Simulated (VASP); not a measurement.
# KI: optical spectrum of independent particles, by functional and spin-orbit coupling

KI, Fm-3m (no. 225), 2 atoms in the cell.

| Functional | Spin-orbit coupling | ε at zero frequency, electronic | Refractive index at 633 nm | Refractive index at 1064 nm | Direct gap on the mesh (eV) |
|---|---|---|---|---|---|
| PBE | no | 3.17 | 1.83 | 1.80 | 3.96 |
| LDA | no | 3.32 | 1.88 | 1.84 | 3.62 |
| PBEsol | no | 3.24 | 1.85 | 1.82 | 3.81 |
| r2SCAN | no | 2.94 | 1.75 | 1.73 | 4.61 |
| RPBE | no | 3.06 | 1.79 | 1.76 | 4.28 |
| PBE | yes | 3.20 | 1.84 | 1.80 | 3.65 |

Limits: rows 1, 2, 3, 4, 5: spin-orbit coupling is left out, which can matter with atoms this heavy; the pull between electron and hole is left out; the onset follows the functional's gap, which semilocal functionals usually make too small.

## Input of the first row

INCAR:
```
PREC = Accurate ; ENCUT = 300
ISMEAR = 0 ; SIGMA = 0.02
EDIFF = 1E-7 ; LASPH = True
KPAR = 4 ; LWAVE = True
LCHARG = False ; LOPTICS = True
ALGO = Normal ; NBANDS = 24
NEDOS = 2000 ; CSHIFT = 0.1
GGA = PE
```

KPOINTS:
```
k-points
0
Gamma
  8 8 8
```

POSCAR:
```
KI
1.0
    0.0000000000      3.5327750000      3.5327750000
    3.5327750000      0.0000000000      3.5327750000
    3.5327750000      3.5327750000      0.0000000000
I K
1 1
Direct
    0.5000000000      0.5000000000      0.5000000000
    0.0000000000      0.0000000000      0.0000000000
```

Commands:
```
cat potpaw_PBE.64/I/POTCAR potpaw_PBE.64/K_sv/POTCAR > POTCAR
mpirun -np 4 vasp_std > vasp.out
```

Changes of the last row against the first:
```
- NBANDS = 24
+ NBANDS = 48
+ LSORBIT = True
+ MAGMOM = 6*0
+ GGA_COMPAT = False
- mpirun -np 4 vasp_std > vasp.out
+ mpirun -np 4 vasp_ncl > vasp.out
```

VASP 6.6.1 took 11 s on 4 cores (AMD EPYC 9R45 (Zen 5)), a shared host.
